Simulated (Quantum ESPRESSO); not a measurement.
Runs of Quantum ESPRESSO 7.5 on NaTiO2. The structure is trigonal, space group R-3m (No. 166). Conventional cell: a = 3.059 Å, b = 3.059 Å, c = 16.658 Å, α = 90.00°, β = 90.00°, γ = 120.00°. Around Na (site symmetry -3m) lie 6 O at 2.43 Å. Ti (site symmetry -3m) has 6 O at 2.09 Å as nearest neighbours. O (site symmetry 3m) is surrounded by 3 Ti at 2.09 Å. The cell comes from a database or a generator and needn't be the stable form of this composition.

| k mesh | cutoff (eV) | start of the occupations | iterations with occupations held | other keys | gap on the mesh (eV) | moment (μB) | largest force (eV/Å) |
| --- | --- | --- | --- | --- | --- | --- | --- |
| 3 × 3 × 3 | 612 | random5 | 8 | - | (a) | 1.00 | 0.54 |
| 4 × 4 × 4 | 789 | random7 | - | k = 4 × 4 × 4; verbose = yes; ecut_scale = 1.3 | 1.47 | 1.00 | 0.39 |
| 3 × 3 × 3 | 612 | random8 | 8 | - | (b) | 1.00 | 0.23 |
| 3 × 3 × 3 | 612 | random6 | - | - | 1.35 | 1.00 | 0.55 |

Alike in all rows: task single point; level LDA+U; potentials or basis GBRV 1.5 LDA; spin collinear, ferromagnetic start; Ti d U = 4 eV; cell as given; smearing gaussian 0.05 eV; the mesh is coarse, so values aren't converged.

Task: Fill in the values left out.

Result: (a) 1.36; (b) 1.38.

Caveats: all runs use coarse meshes; an odd mesh through Γ misses points on the zone boundary, where band edges often lie (some runs).

Run times: 4 timed runs behind this (LDA+U single point; inputs of 4 atoms) took 3.6 to 10 min of wall time each, on one thread of Arm Neoverse V1. The hosts were shared with other jobs.
